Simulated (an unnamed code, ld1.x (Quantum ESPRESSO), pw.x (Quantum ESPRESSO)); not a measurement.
**Sn (Z = 50): does the TM potential hold in the solid?**

Sn, norm-conserving Troullier–Martins (Kleinman–Bylander form), made with ld1.x (Quantum ESPRESSO) 7.5 (PBE, scalar-relativistic). Core [Kr] 4d10, reference 5s1 5p0 (charge +3). Waves: 5s (bound): rc 1.75 bohr; 5d channel at 0.15 Ry: rc 1.65 bohr; 5p (bound, empty): rc 2.15 bohr. Local part: the p channel. Core correction: Bessel-smoothed model core inside 1.30 bohr.

Atomic tests: cutoffs needed: 21 Ry and 45 Ry (the cutoffs (Ry, on a coarse ladder) from which the occupation-weighted sum of valence levels, in a spherical-Bessel basis at the reference potential, stays within 10 and 1 mRy of its value at 400 Ry); ghost test: ghost state, extra bound levels that the all-electron valence spectrum of the same l lacks: d at -38.1 eV; a true bound ghost makes a file unfit for plane-wave use (spherical-Bessel basis up to 400 Ry, 20 bohr box); largest excitation error: -229 meV (all-electron minus pseudo) for 5s2 5p2.3, out of 7 test configurations.

Crystal test: bcc Sn in pw.x 7.5, no spin, 12³ k-points, Fermi–Dirac smearing 0.01 Ry, cutoffs 55/220 Ry. The reference is all-electron LAPW (unnamed code) with the same functional, mesh and smearing; V0 and B0 come from Birch–Murnaghan fits to the pressures at five volumes. Errors are pseudo minus all-electron; Δ is the rms difference of the E(V) curves that follow from these fits, minima aligned, over ±6 % about the mean V0. Mesh and smearing are coarse, so the numbers serve the comparison and aren't converged zero-temperature values; the lattice is a test structure that the element need not adopt.

All-electron: a0 = 3.809 Å (V0 = 27.63 Å³/atom), B0 = 46.7 GPa.

Question: How far does the potential miss the all-electron equation of state?

Answer: mean pressure error (GPa): -7.45. The pressure does not cross zero within the volumes sampled, so no fit is given. This is a poor potential for the solid. Note: ghost state, extra bound levels that the all-electron valence spectrum of the same l lacks: d at -38.1 eV. A true bound ghost makes a file unfit for plane-wave use.

```csv
V (Å³/atom),P all-electron (GPa),P pseudo (GPa)
26.399,2.38,-6.47
27.093,0.96,-7.11
27.788,-0.26,-7.64
28.483,-1.32,-8.07
29.177,-2.23,-8.41
```

Question: At the middle volume, how do free energy and pressure move when the wave cutoff is lowered (ecutrho kept at four times it)?

Answer:

```csv
cutoff (Ry),shift of F (meV/atom),shift of P (GPa)
25,+62.8,-0.92
33,+34.9,+0.29
44,+19.6,-0.11
```

The run at the middle volume (72 k-points, 8 iterations) took about 7.4 s on one core of a shared host (Neoverse-V2, 96 threads, 742 GiB, load 45).
